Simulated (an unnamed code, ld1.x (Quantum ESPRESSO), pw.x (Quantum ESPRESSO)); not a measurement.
**From atom to crystal: PAW potential for Nb**

```json
{"Element": "niobium (Nb)", "Generator": "ld1.x (Quantum ESPRESSO) 7.5", "Type": "PAW", "Functional": "PBEsol", "Relativity": "scalar-relativistic", "Frozen core": "[Ar] 3d10", "Valence charge": "13", "Reference configuration": "4s2 4p6 4d4 5s1 5p0", "Partial waves": "4s (bound): rcut 1.70, rcutus 1.95 bohr; 5s (bound): rcut 1.70, rcutus 1.95 bohr; 4p (bound): rcut 1.75, rcutus 1.85 bohr; 5p (bound, empty): rcut 1.75, rcutus 1.85 bohr; 4d (bound): rcut 2.00, rcutus 2.25 bohr; 4d channel at 0.3 Ry: rcut 2.00, rcutus 2.25 bohr", "Local potential": "all-electron potential smoothed inside 2.10 bohr (lloc = -1)", "Core correction": "none", "Augmentation charge": "BESSEL, radius 1.30 bohr"}
```

Atomic tests: cutoffs needed: 25 Ry and 45 Ry (the cutoffs (Ry, on a coarse ladder) from which the occupation-weighted sum of valence levels, in a spherical-Bessel basis at the reference potential, stays within 10 and 1 mRy of its value at 400 Ry); ghost test: no extra level below or beside the all-electron valence levels (s, p, d, f tested) (spherical-Bessel basis up to 400 Ry, 20 bohr box); largest excitation error: -26 meV (all-electron minus pseudo) for 4s1 4p6 4d4 5s1 5p0, out of 7 test configurations.

Crystal test: bcc Nb in pw.x 7.5, no spin, 14³ k-points, Fermi–Dirac smearing 0.01 Ry, cutoffs 55/440 Ry. The reference is all-electron LAPW (unnamed code) with the same functional, mesh and smearing; V0 and B0 come from Birch–Murnaghan fits to the pressures at five volumes. Errors are pseudo minus all-electron; Δ is the rms difference of the E(V) curves that follow from these fits, minima aligned, over ±6 % about the mean V0. Mesh and smearing are coarse, so the numbers serve the comparison and aren't converged zero-temperature values; the lattice is a test structure that the element need not adopt.

```csv
V (Å³/atom),P all-electron (GPa),P pseudo (GPa)
16.688,10.05,10.96
17.127,4.74,5.55
17.566,-0.00,0.69
18.005,-4.24,-3.63
18.444,-8.02,-7.49
```

All-electron: a0 = 3.275 Å (V0 = 17.57 Å³/atom), B0 = 179.2 GPa.

Pseudopotential: mean pressure error (GPa): +0.71; a0 (Å): 3.279; a0 error (%): +0.13; B0 error (%): +0.8; Δ (meV/atom): 2.7.

Problem. At the middle volume, how do free energy and pressure move when the wave cutoff is lowered (ecutrho held at 440 Ry)?

Solution.

```tsv
cutoff (Ry)	shift of F (meV/atom)	shift of P (GPa)
25	+184.9	-5.47
33	+42.6	-1.37
44	+4.8	-0.12
```

The run at the middle volume (104 k-points, 15 iterations) took about 34 s on one core of a shared host (Neoverse-V1, 32 threads, 247 GiB, load 24).
